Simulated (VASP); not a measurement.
Wanted: the native input for a VASP 6.6.1 run.

| Quantity | Value |
| --- | --- |
| Task | single point |
| Functional | LDA |
| Potentials or basis | VASP PAW LDA potentials, release 64 (F, H) |
| Cutoff | 520 eV |
| k mesh | 1 × 1 × 1 |
| Occupations | fermi-dirac, width 0.05 eV |
| Spin | no spin polarisation |
| Dipole correction | no |
| Further INCAR settings | ALGO = Normal; EDIFF = 1e-06; NBANDS = 56 |

The structure of HF lies in POSCAR:

```
HF
1.0
    6.9795320000      0.0000000000      0.0000000000
    0.0000000000      6.9795320000      0.0000000000
    0.0000000000      0.0000000000      6.9795320000
F H
10 10
Direct
    0.7912851463      0.1958297490      0.2713362443
    0.7106636949      0.9381717857      0.5071400203
   -0.2688289129      0.6376215483      0.3152217083
    0.0673111034      0.2598311749      0.0294432349
    1.0341810884      0.0854928382      0.4732408992
    0.8393972547      0.5380160160     -0.0134106413
    0.6605600490      0.9692197127      0.9224543995
    0.9658527248      0.9566544003      0.7738914300
    0.5342478550      0.2786433245      0.4708768439
    0.4309314722      1.1296459419      0.7542482791
    0.6777675065      0.2283964025      0.3558834604
    0.7318255723      0.8296688087      0.4329230097
   -0.2111316346      0.6120897504      0.1921475537
    0.0716810239      0.1723038164     -0.0693742790
    0.9233427112      0.1373014695      0.3925048270
    0.9175400299      0.4213463023      0.0083816508
    0.7773873664      0.9065220992      0.8604158560
    0.9873298095      1.0180625291      0.6314176939
    0.4897033211      0.2139971563      0.5978194527
    0.5377151362      1.0612602679      0.8215880377
```

The cell was built by a generator and needn't be a form met in nature.

These files were run (other wordings do the same):

INCAR

```
PREC = Accurate
ENCUT = 520
EDIFF = 1E-6
ISMEAR = -1
SIGMA = 0.05
LREAL = False
LASPH = True
NELM = 100
ALGO = Normal
ISIF = 2
LWAVE = False
LCHARG = True
LELF = True
LVHAR = True
NBANDS = 56
```

KPOINTS

```
regular mesh
0
Gamma
  1 1 1
```

Potentials or basis: VASP PAW LDA potentials, release 64 (F, H).

Run with:

```console
$ cat potpaw_LDA.64/F/POTCAR potpaw_LDA.64/H/POTCAR > POTCAR
$ mpirun -np 1 vasp_gam > vasp.out
```

It gave:

```yaml
Pressure: 0.0 GPa
Largest_force: 2.387 eV/Å
Band_gap_on_the_k_mesh: 7.12 eV, direct
```

Run time: 28 s on 1 thread of Intel(R) Xeon(R) Platinum 8259CL CPU @ 2.50GHz (Skylake/Cascade Lake), with other jobs on the host, peak memory 0.27 GiB.
